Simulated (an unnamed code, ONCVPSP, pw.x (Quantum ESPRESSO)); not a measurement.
**From atom to crystal: ONCV potential for Ru (Z = 44)**

Ru, optimised norm-conserving Vanderbilt (ONCV), made with ONCVPSP 4.0.1.1 (patched build) (PBEsol, scalar-relativistic). Core [Ar] 3d10, reference 4s2 4p6 4d7 5s1. Waves: 4s+5s: rc 1.45 bohr, ncon 4, nbas 7, qcut 7.6 1/bohr, 2 projectors; 4p: rc 1.75 bohr, ncon 4, nbas 9, qcut 6.8 1/bohr, 2 projectors, debl 0.5 Ha; 4d: rc 2.00 bohr, ncon 5, nbas 10, qcut 8 1/bohr, 2 projectors, debl 3.7 Ha. Local part: polynomial inside 1.40 bohr (lpopt 5, dvloc0 0 Ha). Core correction: Teter function fitted to the true core (icmod 2), fcfact 0.75.

In the p channel the program set the typed energies aside and used -1.704, 0.250 Ha.

Crystal test: bcc Ru in pw.x 7.5, no spin, 15³ k-points, Fermi–Dirac smearing 0.01 Ry, cutoffs 65/260 Ry. The reference is all-electron LAPW (unnamed code) with the same functional, mesh and smearing; V0 and B0 come from Birch–Murnaghan fits to the pressures at five volumes. Errors are pseudo minus all-electron; Δ is the rms difference of the E(V) curves that follow from these fits, minima aligned, over ±6 % about the mean V0. Mesh and smearing are coarse, so the numbers serve the comparison and aren't converged zero-temperature values; the lattice is a test structure that the element need not adopt.

| V (Å³/atom) | P all-electron (GPa) | P pseudo (GPa) |
| --- | --- | --- |
| 13.080 | 18.34 | 19.37 |
| 13.424 | 8.71 | 9.61 |
| 13.768 | 0.38 | 1.17 |
| 14.112 | -6.82 | -6.13 |
| 14.456 | -13.03 | -12.43 |

All-electron: a0 = 3.021 Å (V0 = 13.79 Å³/atom), B0 = 307.4 GPa.

Pseudopotential: mean pressure error (GPa): +0.80; a0 (Å): 3.024; a0 error (%): +0.08; B0 error (%): +0.1; Δ (meV/atom): 2.4.

**Question.** At the middle volume, how do free energy and pressure move when the wave cutoff is lowered (ecutrho kept at four times it)?

**Answer.**

```tsv
cutoff (Ry)	shift of F (meV/atom)	shift of P (GPa)
29	+6200.4	-206.65
39	+919.2	-60.84
52	+28.5	-3.96
```

The run at the middle volume (120 k-points, 7 iterations) took about 13 s on one core of a shared host (Neoverse-V1, 32 threads, 126 GiB, load 15).
